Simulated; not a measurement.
Energy ranking of Hf4F3 structures

Theory: DFT PBE, scalar-relativistic, plane waves, PAW. All cells share a 420 eV cutoff and Γ-centred k meshes spaced at most about 0.3 Å⁻¹ (about 0.25 or finer for metals, 2π included). No spin polarisation.

The zero of energy is the elements' standard structures at the same level (F₂ as a molecule); no fitted shifts are applied.

All energies are static (0 K, no zero-point motion). The comparison covers the computed candidates alone. For metals, differences of a few meV/atom aren't resolved. Spin–orbit coupling, which can matter for Hf, is left out. In P-3m1, P-43m, P-42m an odd number of electrons in the primitive cell allows no gap without spin; a larger cell or a magnetic state could open one. A magnetic state wasn't ruled out in cells without spin, among them P-3m1, P-43m, P-42m.

Invented guesses were relaxed alike, and ends that match in structure were merged. ΔE counts from the first row. Coordination counts F atoms around Hf (those within 1.25 times the shortest such distance or 1.15 times the sum of covalent radii, 1.27 where that leaves under three; a plus sign parts nearer from farther groups). The ends were matched against large subsets of the Crystallography Open Database and the Materials Project, so a missing match doesn't prove that a structure is unreported.

```csv
#,reached from,type and space group,atoms,Å³/atom,coordination,ΔE (meV/atom),gap on mesh (eV),in databases
1,a cell proposed by chemical analogy,P-3m1 (No. 164),7,17.6,Hf 3,0,0.00,no match
2,Sn3As4 type (P-43m),P-43m (No. 215),7,17.8,Hf 3,152,0.00,no match
3,Ti4H3 type (P-42m),P-42m (No. 111),7,17.5,Hf 2+1,159,0.00,no match
```

The lowest: Space group P-3m1 (No. 164), trigonal, a = 3.180 Å, c = 14.094 Å. Hf on its first site is surrounded by 3 F at 2.58 Å and 9 Hf at 3.01–3.18 Å; Hf on its second site is surrounded by 3 F at 2.31 Å and 9 Hf at 3.01–3.18 Å; F on a site of symmetry -3m is surrounded by 6 Hf at 2.58 Å and 6 F at 3.18 Å; around F on a site of symmetry 3m lie 3 Hf at 2.31 Å. Its energy over the elements is −1.60 eV/atom. It lies below the elements, which doesn't yet make it stable against other compounds or structures. An observed structure of this formula, if there is one, may be missing.

Space group P-3m1 (No. 164). a = 3.180 Å, b = 3.180 Å, c = 14.094 Å, α = 90.00°, β = 90.00°, γ = 120.00°
```json
{"atom": "Hf", "site": "2d", "symmetry": "3m.", "x": "0.6667", "y": "0.3333", "z": "0.8711"}
{"atom": "Hf", "site": "2d", "symmetry": "3m.", "x": "0.6667", "y": "0.3333", "z": "0.2983"}
{"atom": "F", "site": "1a", "symmetry": "-3m.", "x": "0.0000", "y": "0.0000", "z": "0.0000"}
{"atom": "F", "site": "2d", "symmetry": "3m.", "x": "0.3333", "y": "0.6667", "z": "0.3973"}
```

The second: Space group P-43m (No. 215), cubic, a = 4.992 Å. Hf is surrounded by 3 F at 2.31 Å and 3 Hf at 2.93 Å; around F lie 4 Hf at 2.31 Å. Counting F atoms around Hf, the first and the second both have Hf 3. Cells relaxed within their symmetry can be saddle points. Some types were kept out of the candidates beforehand, so the set may lack a known form.
